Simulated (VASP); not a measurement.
## VASP 6.6.1 run: BaH$_{2}$

INCAR

```
NSW = 0
NBANDS = 13
EDIFF = 1E-7
ISMEAR = -1
PREC = Accurate
LASPH = .TRUE.
IBRION = -1
ENCUT = 520
GGA = PE
ADDGRID = .TRUE.
LCHARG = .FALSE.
LWAVE = .FALSE.
SIGMA = 0.02
ISIF = 2
NELM = 73
LREAL = .FALSE.
```

KPOINTS

```
KPOINTS created by Atomic Simulation Environment
0
Gamma
6 6 6
0 0 0
```

POSCAR

```
Ba H
 1.0000000000000000
     0.0174000000000000    3.2094000000000000    3.1341999999999999
     3.1379000000000001    0.0333000000000000    3.1183000000000001
     3.1206999999999998    3.1762000000000001    0.0505000000000000
 Ba  H
   1   2
Cartesian
  3.2547048300000001  3.1968359999999998  6.0035969700000003
  1.5513093500000001  1.5033509100000002  1.4806454300000000
  4.7551624199999996  4.5953076900000003  4.6334527599999999
```

The recommended PBE PAW datasets give the neutral cell 12 valence electrons.

Command

```
mpirun -np 1 vasp_std
```

OSZICAR

```
N       E                     dE             d eps       ncg     rms          rms(c)
DAV:   1     0.492273836038E+02    0.49227E+02   -0.50145E+03  2912   0.773E+02
DAV:   2    -0.771797036431E+01   -0.56945E+02   -0.53954E+02  3752   0.146E+02
DAV:   3    -0.108514020954E+02   -0.31334E+01   -0.31188E+01  4339   0.335E+01
DAV:   4    -0.109218463651E+02   -0.70444E-01   -0.70429E-01  3547   0.457E+00
DAV:   5    -0.109228787000E+02   -0.10323E-02   -0.10323E-02  4028   0.419E-01    0.570E+00
DAV:   6    -0.101322639652E+02    0.79061E+00   -0.43962E-01  3282   0.347E+00    0.303E+00
DAV:   7    -0.994813999983E+01    0.18412E+00   -0.58300E-01  3487   0.389E+00    0.803E-01
DAV:   8    -0.997366368862E+01   -0.25524E-01   -0.63770E-02  3152   0.151E+00    0.334E-01
DAV:   9    -0.997504553957E+01   -0.13819E-02   -0.94794E-03  3587   0.584E-01    0.207E-01
DAV:  10    -0.997558985771E+01   -0.54432E-03   -0.26236E-03  3132   0.259E-01    0.252E-02
DAV:  11    -0.997563794136E+01   -0.48084E-04   -0.23474E-04  3737   0.823E-02    0.207E-02
DAV:  12    -0.997563853921E+01   -0.59785E-06   -0.16897E-05  3287   0.241E-02    0.917E-03
DAV:  13    -0.997564146710E+01   -0.29279E-05   -0.75180E-06  3312   0.133E-02    0.338E-03
DAV:  14    -0.997564111178E+01    0.35532E-06   -0.10868E-06  3582   0.562E-03    0.426E-04
DAV:  15    -0.997564117525E+01   -0.63475E-07   -0.73667E-08  3503   0.167E-03
   1 F= -.99756412E+01 E0= -.99756412E+01  d E =-.165916E-12
```

From OUTCAR

```
k-points           NKPTS =    112   k-points in BZ     NKDIM =    112   number of bands    NBANDS=     13

   NELECT =      12.0000    total number of electrons

   dimension x,y,z NGX =    36 NGY =   36 NGZ =   36
   dimension x,y,z NGXF=    72 NGYF=   72 NGZF=   72

  energy-cutoff  :      520.00
  volume of cell :       61.46
      direct lattice vectors                 reciprocal lattice vectors
     0.017400000  3.209400000  3.134200000    -0.161117692  0.155751020  0.160467144
     3.137900000  0.033300000  3.118300000     0.159329742 -0.159122264  0.162055598
     3.120700000  3.176200000  0.050500000     0.161131364  0.159130863 -0.163843494

 k-points in reciprocal lattice and weights: KPOINTS created by Atomic Simulation Env
   0.00000000  0.00000000  0.00000000       0.005
   0.16666667 -0.00000000 -0.00000000       0.009
   0.33333333  0.00000000 -0.00000000       0.009
   0.50000000 -0.00000000 -0.00000000       0.005
  -0.00000000  0.16666667  0.00000000       0.009
   0.16666667  0.16666667 -0.00000000       0.009
   0.33333333  0.16666667 -0.00000000       0.009
   0.50000000  0.16666667 -0.00000000       0.009
   ...

 E-fermi :   0.6668

 k-point     1 :       0.0000    0.0000    0.0000
  band No.  band energies     occupation
      1     -26.4489      2.00000
      2     -11.4411      2.00000
      3     -11.4123      2.00000
      4     -11.3988      2.00000
      5      -3.3184      2.00000
      6       0.1857      2.00000
      7       3.5750      0.00000
      8       3.7114      0.00000
      9       4.0123      0.00000
     10       5.6026      0.00000
     11       5.7971      0.00000
     12       8.3475      0.00000
     13      10.2975      0.00000

 k-point     2 :       0.1667   -0.0000   -0.0000
  band No.  band energies     occupation
      1     -26.4361      2.00000
      2     -11.5728      2.00000
      3     -11.4556      2.00000
      4     -11.4317      2.00000
      5      -2.8852      2.00000
      6      -0.3621      2.00000
      7       3.8129      0.00000
      8       3.9103      0.00000
      9       5.0324      0.00000
     10       5.4524      0.00000
     11       5.5314      0.00000
     12       7.5282      0.00000
     13      11.0514      0.00000

 k-point     3 :       0.3333    0.0000   -0.0000
  band No.  band energies     occupation
      1     -26.4104      2.00000
      2     -11.8869      2.00000
      3     -11.4857      2.00000
      4     -11.4722      2.00000
      5      -2.1977      2.00000
      6      -0.7461      2.00000
      7       3.8341      0.00000
      8       3.9443      0.00000
      9       5.8151      0.00000
     10       5.9375      0.00000
     11       6.1261      0.00000
     12       7.9592      0.00000
     13       9.4299      0.00000

 k-point     4 :       0.5000   -0.0000   -0.0000
  band No.  band energies     occupation
      1     -26.3974      2.00000
      2     -12.0319      2.00000
      3     -11.5014      2.00000
      4     -11.4912      2.00000
      5      -2.1274      2.00000
      6      -0.4755      2.00000
      7       3.7014      0.00000
      8       3.8282      0.00000
      9       5.8796      0.00000
     10       6.7534      0.00000
     11       6.9092      0.00000
     12       7.8873      0.00000
     13       9.0946      0.00000

 ...

  Total        0.7690143      0.5070960      0.7601926      0.1338780     -0.2756757     -0.4853093
  in kB       20.0463927     13.2187997     19.8164323      3.4898855     -7.1862177    -12.6508725
  external PRESSURE =      17.6938749 kB  Pullay stress =       0.0000000 kB

 POSITION                                       TOTAL-FORCE (eV/Angst)
 -----------------------------------------------------------------------------------
      3.25470      3.19684      6.00360        -0.299909     -0.276972      0.410503
      1.55131      1.50335      1.48065         0.109156     -0.070538     -0.160321
      4.75516      4.59531      4.63345         0.190753      0.347510     -0.250182
 -----------------------------------------------------------------------------------
    total drift:                               -0.000002      0.000003      0.000003

  FREE ENERGIE OF THE ION-ELECTRON SYSTEM (eV)
  ---------------------------------------------------
  free  energy   TOTEN  =        -9.9756411753 eV

  energy  without entropy=       -9.9756411753  energy(sigma->0) =       -9.97564118
```

It converged. Results: gap between bands v and c on the k mesh 1.32 eV; least direct gap on the k mesh 1.95 eV; pressure 1.8 GPa; largest force 0.58 eV/Å. Band v is the last that the valence electrons fill when counted band by band, and c is the next.

On sound settings PBE gives a gap of 1.32 eV on its mesh and a pressure of 1.8 GPa for the intended cell.

The run took about 43 s on one core of a shared host (Intel Xeon 6975P-C) and held 0.38 GiB at most.
